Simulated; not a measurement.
**GeS: start and end of a relaxation**

A trial structure of GeS was built thus: sheets of the GeAs type as a bilayer (elements of the layers in order: GeS (GeAs type), GeS (GeAs type)). A sheet's type names the database crystal that the layer was cut from. Lengths were set from tabulated atomic sizes, so they are only a guess.

This is a two-dimensional sheet: the third axis spans vacuum and isn't periodic. Symmetry isn't written into the files.

start.cif

```cif
data_structure
_symmetry_space_group_name_H-M 'P 1'
_symmetry_Int_Tables_number 1
_cell_length_a 3.5493
_cell_length_b 3.5493
_cell_length_c 20.0000
_cell_angle_alpha 90.000
_cell_angle_beta 90.000
_cell_angle_gamma 120.000
_cell_volume 218.20
loop_
_atom_site_label
_atom_site_type_symbol
_atom_site_fract_x
_atom_site_fract_y
_atom_site_fract_z
_atom_site_occupancy
Ge1 Ge 0.00000 0.00000 0.36957 1
Ge2 Ge 0.00000 0.00000 0.63043 1
S1 S 0.33333 0.66667 0.42575 1
S2 S 0.66667 0.33333 0.57425 1
```

All numbers below come from DFT PBE+D3(BJ), scalar-relativistic, plane waves, PAW. Cutoff 420 eV, Gaussian smearing, Γ-centred meshes. In-plane cell and atoms relax first on a coarse mesh and then on a converged one. The steps can't lower the symmetry of their start. No spin polarisation.

end.cif

```cif
data_structure
_symmetry_space_group_name_H-M 'P 1'
_symmetry_Int_Tables_number 1
_cell_length_a 3.4737
_cell_length_b 3.4737
_cell_length_c 35.4562
_cell_angle_alpha 90.000
_cell_angle_beta 90.000
_cell_angle_gamma 120.000
_cell_volume 370.53
loop_
_atom_site_label
_atom_site_type_symbol
_atom_site_fract_x
_atom_site_fract_y
_atom_site_fract_z
_atom_site_occupancy
Ge1 Ge 0.00000 0.00000 0.19997 1
Ge2 Ge 0.00000 0.00000 0.36410 1
S1 S 0.33333 0.66667 0.23833 1
S2 S 0.66667 0.33333 0.32575 1
```

The symmetry stays p-3m1 (No. 72). The area per atom shrinks by 4.2 %, from 2.7 to 2.6 Å². The shortest distance goes from 2.34 Å (Ge–S) to 2.42 Å (Ge–S). The energy falls by about 0.13 eV/atom (the start's value is from the coarse mesh). The program sets the height of the box itself, so the height of the cell differs between start and end.

* Layer group: p-3m1 (No. 72)
* In-plane cell: a = 3.474 Å, b = 3.474 Å, γ = 120.0°
* Area per atom: 2.61 Å²
* Thickness between the outermost nuclei: 5.82 Å
* Energy over the elements: −0.193 eV/atom
* Gap on the 12×12×1 mesh of the 4-atom cell: 1.92 eV

Formation energies are uncorrected and refer to the elements' standard structures at the same level. Whether it is stable depends on the other phases of the system, which aren't compared here.

The last run used Gaussian smearing of 0.02 eV. Kohn–Sham gaps at this level usually fall short of measured ones. Symmetry constrained the relaxation, so the result can be a saddle point. In all, the 3 runs took 69 s on 1 thread of Arm Neoverse V2, with other jobs on the host.
